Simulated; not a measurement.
SiS2 as a 1T monolayer, relaxed with r2SCAN, was run under altered settings. All numbers are computed, without spin polarisation but where a row says otherwise.

```yaml
crystal:
  lattice:
    - [3.28818, 0.00000, 0.00000]
    - [-1.64409, 2.84765, 0.00000]
    - [0.00000, 0.00000, 28.98311]
  atoms:
    - { symbol: Si, position: [0.00000, 0.00000, 0.31053] }
    - { symbol: S, position: [0.33333, 0.66667, 0.35577] }
    - { symbol: S, position: [0.66667, 0.33333, 0.26529] }
```
The sheet repeats along a and b alone.

The base run's other keys:
```yaml
crystal:
  periodic: [true, true, false]
kpoints:
  mp_grid: { grid: [6, 6, 1] }
hamiltonian:
  xc: pbe
scf:
  occupations: { method: fixed }
  n_extra_bands: 4
```

It takes 6 iterations with 5425 plane waves at 420 eV and 7 k points, and leaves a mean stress of +0.94 N/m. The gap over this mesh is 1.437 eV. It ran on 4 threads of Arm Neoverse N1, on a shared host.

Outcomes, with energy and stress as changes against the base:
```tsv
setting	outcome	ΔF (meV/atom)	Δ mean stress (N/m)	gap on the mesh (eV)	iterations	wall time
scf.occupations: methfessel_paxton 0.05	converged	0.0	0.00	1.437	6	1.5 s
basis.ecutwfc: 900	converged	-0.3	0.00	1.437	6	4.2 s
hamiltonian.pseudopotentials: nc (cutoff then 770 eV)	converged	–	0.00	1.445	8	3.6 s
scf.n_extra_bands: 0	converged	0.0	0.00	1.437	6	1.3 s
scf.convergence.dr2_threshold: 0.0001	converged, warned	0.0	0.0	1.437	6	1.6 s
scf.eigensolver.kind: dense	refused	–	–	–	–	0.2 s
basis.ecutwfc: 600	converged	-0.2	0.00	1.437	6	2.4 s
scf.occupations: methfessel_paxton 0.001	converged	0.0	0.00	1.437	6	1.5 s
scf.occupations: cold 0.001	converged	0.0	0.00	1.437	6	1.6 s
basis.ecutwfc: 250	converged, warned	+71	+0.10	1.441	6	0.91 s
scf.occupations: gaussian 0.001	converged	0.0	0.00	1.437	6	1.6 s
scf.max_iter: 1	not converged	–	–	–	1	0.76 s
```
A dash marks a value that wasn't obtained or can't be compared. Stress is positive in compression. The base took 1.4 s.

- hamiltonian.pseudopotentials: nc. Another set of potentials replaces the default one; the cutoff becomes 770 eV and the cell holds 16 electrons (base 16). The mean stress moves by 0.00 N/m and the gap on the mesh by +0.008 eV (to 1.445). Totals and absolute levels hang on the potentials; gap and stress can be compared.
- scf.convergence.dr2_threshold: 0.0001. It converges in 6 iterations, as the base does. Even so loose a threshold leaves the results unchanged here, which can't be counted on. Warned: force scf threshold loose, stress scf threshold loose.
- scf.eigensolver.kind: dense. The input is refused before any iteration. Error: memory limit exceeded: the `scf loop` phase needs 12.23 GiB against the run's memory maximum of 4.50 GiB; largest carriers: dense eigenproblem work in flight 8.76 GiB, dense eigenproblem matrices 2.95 GiB, unmodelled-tail allowance 0.36 GiB, ion tables 0.04 GiB, projector tables 0.03 GiB […]
- basis.ecutwfc: 250. 2469 plane waves in place of 5425. The free energy moves by +71 meV an atom, the mean stress by +0.10 N/m and the gap on the mesh by +0.004 eV (to 1.441). The basis is too small: these are errors of the cutoff. Warned: cutoff below recommended.
- scf.max_iter: 1. The calculation stopped without meeting its thresholds. It stopped after 1 iteration; the base needs 6. Nothing that it printed is a property of the solid. Error: did not converge after 1 iteration: dr2 = 2.95e-3 (threshold 1.00e-7), under the density mixer `msr1`, which `scf.mixing.algorithm: auto` chose by the deck's other keys (type `scf.mixing.algorithm: msr1` to keep it) […]

Within 1 meV an atom, 0.1 N/m and 0.005 eV of the base stay: scf.occupations: methfessel_paxton 0.05; basis.ecutwfc: 900; scf.n_extra_bands: 0; scf.convergence.dr2_threshold: 0.0001; basis.ecutwfc: 600; scf.occupations: methfessel_paxton 0.001; scf.occupations: cold 0.001; scf.occupations: gaussian 0.001.
